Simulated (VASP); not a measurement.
# HCl (Fm-3m) in VASP: single point with PBE

Aim: the single point of HCl with PBE.

Program: VASP 6.6.1. These are calculated values, not measurements. Logs are shortened: lines on timing, memory, paths and dates and some standing lists are left out, and cuts for length are marked.

## 1. Starting point

It takes space group Fm-3m (No. 225, cubic). Conventional cell: a = 5.548 Å, b = 5.548 Å, c = 5.548 Å, α = 90.00°, β = 90.00°, γ = 90.00°. H (site symmetry m-3m) has 6 Cl at 2.77 Å as nearest neighbours. Cl (site symmetry m-3m) is surrounded by 6 H at 2.77 Å.

The cell was built by a generator and needn't be a form met in nature.

## 2. Single point, PBE

File INCAR:

```
  PREC = Accurate
  ENCUT = 520
  EDIFF = 1E-6
  ISMEAR = 0
  SIGMA = 0.0191
  LREAL = F
  LASPH = T
  NELM = 100
  ALGO = Fast
  ISIF = 2
  LWAVE = F
  LCHARG = T
  GGA = PE
  LELF = T
  LVHAR = T
  NBANDS = 11
```

File KPOINTS:

```
regular mesh
0
Gamma
  8 8 8
```

File POSCAR:

```
HCl
1.0
    0.0000000000      2.7739040000      2.7739040000
    2.7739040000      0.0000000000      2.7739040000
    2.7739040000      2.7739040000      0.0000000000
H Cl
1 1
Direct
    0.0000000000      0.0000000000      0.0000000000
    0.5000000000      0.5000000000      0.5000000000
```

Potentials or basis: VASP PAW PBE potentials, release 64 (H, Cl).

On the command line:

```
> cat potpaw_PBE.64/H/POTCAR potpaw_PBE.64/Cl/POTCAR > POTCAR
> mpirun -np 1 vasp_std > vasp.out
```

OUTCAR:

```text
PREC = Accurate
   ENCUT = 520
   EDIFF = 1E-6
   ISMEAR = 0
   LREAL = F
   LASPH = T
   NELM = 100
   ISIF = 2
   GGA = PE

 ion  position               nearest neighbor table
   1  0.000  0.000  0.000-
   2  0.500  0.500  0.500-

  LATTYP: Found a face centered cubic cell.
 ALAT       =     5.5478080000

  Lattice vectors:

 A1 = (   0.0000000000,   2.7739040000,   2.7739040000)
 A2 = (   2.7739040000,   0.0000000000,   2.7739040000)
 A3 = (   2.7739040000,   2.7739040000,   0.0000000000)

Analysis of symmetry for initial positions (statically):
=====================================================================
 Subroutine PRICEL returns:
 Original cell was already a primitive cell.

 Routine SETGRP: Setting up the symmetry group for a
 face centered cubic supercell.

 Subroutine GETGRP returns: Found 48 space group operations
 (whereof 48 operations were pure point group operations)
 out of a pool of 48 trial point group operations.

The static configuration has the point symmetry O_h .

Analysis of symmetry for dynamics (positions and initial velocities):
=====================================================================
 Subroutine PRICEL returns:
 Original cell was already a primitive cell.

 Routine SETGRP: Setting up the symmetry group for a
 face centered cubic supercell.

 Subroutine GETGRP returns: Found 48 space group operations
 (whereof 48 operations were pure point group operations)
 out of a pool of 48 trial point group operations.

The dynamic configuration has the point symmetry O_h .

 Subroutine INISYM returns: Found 48 space group operations
 (whereof 48 operations are pure point group operations),
 and found     1 'primitive' translations

----------------------------------------------------------------------------------------

                                     Primitive cell

  volume of cell :      42.6878

  direct lattice vectors                    reciprocal lattice vectors
     0.000000000  2.773904000  2.773904000    -0.180251371  0.180251371  0.180251371
     2.773904000  0.000000000  2.773904000     0.180251371 -0.180251371  0.180251371
     2.773904000  2.773904000  0.000000000     0.180251371  0.180251371 -0.180251371

  length of vectors
     3.922892658  3.922892658  3.922892658     0.312204533  0.312204533  0.312204533

[... 87 lines left out ...]
   ISYM   =      2    0-nonsym 1-usesym 2-fastsym
   POTIM  = 0.5000    time-step for ionic-motion
   TEBEG  =    0.0;   TEEND  =   0.0 temperature during run
   PSTRESS=    0.0 pullay stress
   NELECT =       8.0000    total number of electrons
   NUPDOWN=      -1.0000    fix difference up-down
   EMIN   =  10.00;   EMAX   =-10.00  energy-range for DOS
   EFERMI =   0.00;   METHOD = LEGACY
   ISMEAR =     0;   SIGMA  =   0.02  broadening in eV -4-tet -1-fermi 0-gaus
   EFERMI_NEDOS =   21; number of points for ismear=-14 and -15
   IALGO  =     68    algorithm
   IMIX   =      4    mixing-type and parameters
     AMIX     =   0.40;   BMIX     =  1.00
     AMIX_MAG =   1.60;   BMIX_MAG =  1.00
  volume/ion in A,a.u.               =      21.34       144.04
  Fermi-wavevector in a.u.,A,eV,Ry     =   0.936850  1.770390 11.941670  0.877688
  Thomas-Fermi vector in A             =   2.063901
   LORBIT       =      0    0 simple, 1 ext, 2 COOP (PROOUT), +10 PAW based schemes
   GGA     = PE    functional components
   LHFCALC =     F    Hartree Fock is set to
   AEXX    =    0.0000 exact exchange contribution
   IVDW    =     0    specifies the selected vdW correction
   LEPSILON=     F    determine dielectric tensor
   LRPA    =     F    only Hartree local field effects (RPA)
 non-spin polarized calculation
 RMM-DIIS sequential band-by-band and
 Gauss-broadening in eV      SIGMA  =   0.02
  energy-cutoff  :      520.00
  volume of cell :       42.69
 maximum number of plane-waves:      1174
 NGX is ok and might be reduce to    30
   NGX = 15   NGY = 15   NGZ = 15

 number of electron       8.0000001 magnetization

 Free energy of the ion-electron system (eV)
  ---------------------------------------------------
  ext. energy  EPLUGINS =         0.00000000
  ---------------------------------------------------
  free energy    TOTEN  =        -2.77820210 eV

  energy without entropy =       -2.77793066  energy(sigma->0) =       -2.77806638

 E-fermi :  -2.5554     XC(G=0):  -7.4425

 val. band max:       -2.5729904722   @ k =  -0.1250   0.1250   0.0000
 cond. band min:      -2.5513359062   @ k =   0.0000   0.0000   0.0000
 fundamental gap:      0.0216545660
 Fermi energy:        -2.5553945623

 k-point     1 :       0.0000    0.0000    0.0000
  band No.  band energies     occupation
      1     -15.4910      2.00000
      2      -2.6802      2.00000
      3      -2.5513      0.76379
      4      -2.5513      0.76379
      5      -2.5513      0.76377
      6       8.7880      0.00000
      7      10.1886      0.00000
      8      10.1886      0.00000
      9      10.1886      0.00000
     10      12.4230      0.00000
     11      12.4230      0.00000
[... 309 lines left out ...]
 k-point    24 :      -0.3750    0.2500    0.1250
  band No.  band energies     occupation
      1     -15.1212      2.00000
      2      -4.8945      2.00000
      3      -3.2170      2.00000
      4      -2.9237      2.00000
      5      -0.8886      0.00000
      6       6.7381      0.00000
      7       8.6424      0.00000
      8       9.5058      0.00000
      9      12.0520      0.00000
     10      13.2017      0.00000
     11      14.7197      0.00000

 [... further k-points ...]

------------------------ aborting loop because EDIFF is reached ----------------------------------------

  FORCE on cell =-STRESS in cart. coord.  units (eV):
  Direction    XX          YY          ZZ          XY          YZ          ZX
  --------------------------------------------------------------------------------------
  -------------------------------------------------------------------------------------
  Total       -2.3190660     -2.3190660     -2.3190660      0.0000000      0.0000000      0.0000000
  in kB      -87.0401049    -87.0401049    -87.0401049      0.0000000      0.0000000      0.0000000
  external PRESSURE =     -87.0401049 kB  Pullay stress =       0.0000000 kB

 VOLUME and BASIS-vectors are now :
 -----------------------------------------------------------------------------
  energy-cutoff  :      520.00
  volume of cell :       42.69
      direct lattice vectors                 reciprocal lattice vectors
     0.000000000  2.773904000  2.773904000    -0.180251371  0.180251371  0.180251371
     2.773904000  0.000000000  2.773904000     0.180251371 -0.180251371  0.180251371
     2.773904000  2.773904000  0.000000000     0.180251371  0.180251371 -0.180251371

 POSITION                                       TOTAL-FORCE (eV/Angst)
 -----------------------------------------------------------------------------------
      0.00000      0.00000      0.00000         0.000000     -0.000000      0.000000
      2.77390      2.77390      2.77390        -0.000000      0.000000     -0.000000
 -----------------------------------------------------------------------------------
    total drift:                                0.000000     -0.000000      0.000000

  FREE ENERGIE OF THE ION-ELECTRON SYSTEM (eV)
  ---------------------------------------------------
  free  energy   TOTEN  =        -2.7782020963 eV

  energy  without entropy=       -2.7779306604  energy(sigma->0) =       -2.77806638
```

Wall time 8.2 s (1 thread of Intel Xeon 6975P-C (Granite Rapids), shared host); peak memory 0.15 GiB.

Results:

- Free energy: -2.7782 eV
- Pressure: -8.7 GPa
- Band gap on the k mesh: none (metal or under the smearing width)

Levels at points of the mesh, in eV from the Fermi level:
```tsv
k point	band 2	band 3	band 4	band 5	band 6	band 7
(0.00, 0.00, 0.00)	-0.12	0.00	0.00	0.00	11.34	12.74
(0.50, 0.00, 0.00)	-2.73	-0.16	-0.16	2.18	8.21	11.37
(0.50, 0.50, 0.00)	-1.55	-0.57	-0.57	-0.07	9.77	12.11
```
